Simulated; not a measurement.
Input

```yaml
crystal:
  lattice:
    - [0.0, 3.7032944796, 3.7032944796]
    - [3.7032944796, 0.0, 3.7032944796]
    - [3.7032944796, 3.7032944796, 0.0]
  atoms:
    - { symbol: Tl, position: [0.125, 0.125, 0.125] }
    - { symbol: Tl, position: [0.875, 0.875, 0.875] }
hamiltonian:
  xc: pbe
  pseudopotentials:
    kind: paw
    paw:
      Tl: "pseudopotentials/Tl.paw"
basis:
  ecutwfc: 420
  fft_grid_basis: typed
kpoints:
  mp_grid: { grid: [13, 13, 13], shift: [0, 0, 0] }
magnetization:
  spin_polarized: false
scf:
  occupations: { method: fermi_dirac, width: 0.1 }
output:
  stress: true
```

Output

```
Engine: dft, x86_64-unknown-linux-gnu
Pseudopotentials: kind: paw
Pseudopotential: Tl, paw, valence charge 13, recommended cutoff 420 eV (normal) 
Functional definition: PBE
  parameter kappa = 0.804
  parameter beta = 0.06672455060314922
  exchange = pbe_x(kappa = kappa, mu = beta*pi^2/3)
  correlation = pbe_c(beta = beta)
Crystal: 2 atoms, lattice volume = 101.577 Å³
Basis set: ecut = 420 eV, 1989 PW (Γ)
Bands: 17, of which v1, the nominal top of the filled ones, is band 13 counted from 1 (12 counted from 0)
Symmetry: 48 space group operations
Space group: Fd-3m (ITA 227), of the structure as read, at distance tolerance 4.7e-5 Å
k-points: 84 of 2197
Non-local potential: Tl, projectors of the file, l = 0: 2, l = 1: 2, l = 2: 2, l = 3: 1
PAW form: soft (Blöchl's): semilocal exchange-correlation on the pseudo side does not see the compensation charge
PAW one-centre angular grid: Tl, 590 points (default); XC on 64 Gauss nodes
Initial density: superposition of atomic densities (neutral atoms: chi_scale 0, normalization atom), corrected by the library's trained network
Initial wavefunctions: pseudopotential atomic-orbital guess
Functional: x = pbe(κ = 0.804, μ = 0.2195149727645171), c = pbe(β = 0.06672455060314922)
SCF iter   1: F=—  HF=-22887.537225 eV  |F-HF|=—  |Δ(HF+E_count)|=         —  Δρ=1.21e-3  dr2=2.65e-3  ethr=1.77e-3  ⟨swp⟩=5.6  Hψ=6901  notcnv=0
SCF iter   2: F=—  HF=-22887.536464 eV  |F-HF|=—  |Δ(HF+E_count)|=   7.62e-4  Δρ=8.09e-4  dr2=6.49e-4  ethr=1.02e-5  ⟨swp⟩=2.0  Hψ=3288  notcnv=0
SCF iter   3: F=—  HF=-22887.536453 eV  |F-HF|=—  |Δ(HF+E_count)|=   1.11e-5  Δρ=3.51e-4  dr2=2.24e-4  ethr=2.50e-6  ⟨swp⟩=2.0  Hψ=2514  notcnv=0
SCF iter   4: F=—  HF=-22887.536447 eV  |F-HF|=—  |Δ(HF+E_count)|=   6.17e-6  Δρ=1.27e-4  dr2=3.36e-5  ethr=8.63e-7  ⟨swp⟩=3.0  Hψ=2558  notcnv=0
SCF iter   5: F=—  HF=-22887.536445 eV  |F-HF|=—  |Δ(HF+E_count)|=   2.01e-6  Δρ=2.80e-5  dr2=1.37e-6  ethr=1.29e-7  ⟨swp⟩=3.0  Hψ=2554  notcnv=0
SCF iter   6: F=-22887.536445 eV  HF=-22887.536445 eV  |F-HF|=2.72e-9  |Δ(HF+E_count)|=   6.31e-8  Δρ=2.64e-6  dr2=1.27e-8  ethr=3.85e-10  ⟨swp⟩=2.6  Hψ=5665  notcnv=0
SCF 1 converged in 6 iterations: F = -22887.536445 eV  dr2 = 1.27e-8
SCF converged after 6 iterations
Free energy (F): -22887.536445 eV
Harris-Foulkes:  -22887.536445 eV  (|F-HF|=2.72e-9)
Internal energy: -22887.468197 eV  (E = F + TS)
E sigma→0 (E₀):  -22887.502321 eV
Entropy (-TS):   -0.068248 eV (-34.124 meV/atom)
Fermi energy:    4.213188 eV
--- Per-component energies (eV) ---
  E_band       = -145.257253
  E_kinetic    = 664.324212
  E_local      = -2640.063402  (includes V_loc(G=0)·N_el)
  E_nonlocal   = 634.196037
  E_hartree    = 1011.218873
  E_xc         = -459.274571
  E_vxc        = -281.179886  (∫ρ·V_xc dr)
  E_paw        = -20327.960343  (= ΣΔE_a)
  E_vpaw       = -544.977216  (= ΣTr[D̂ρ^β])
  E_aug_tail   = 0.000067  (compensation charges beyond the density's cutoff)
  E_ewald      = -1769.909070
  E_smearing   = -0.068248  (= −TS)
  E_closure    = -0.000000  (closes the sum)
  Σ components = -22887.536445   (vs F -22887.536445, Δ=0.00e0)
--- Stress (GPa, compression-positive) ---
       -1.183710      -0.000000       0.000000
        0.000000      -1.183710      -0.000000
       -0.000000      -0.000000      -1.183710
  P = ⅓ Tr σ = -1.1837 GPa (-11.837 kbar)
```

The PBE equation of state behind this (2 atoms in its input) took 14 s (wall time) on one thread (processor not recorded). The program was a development build.
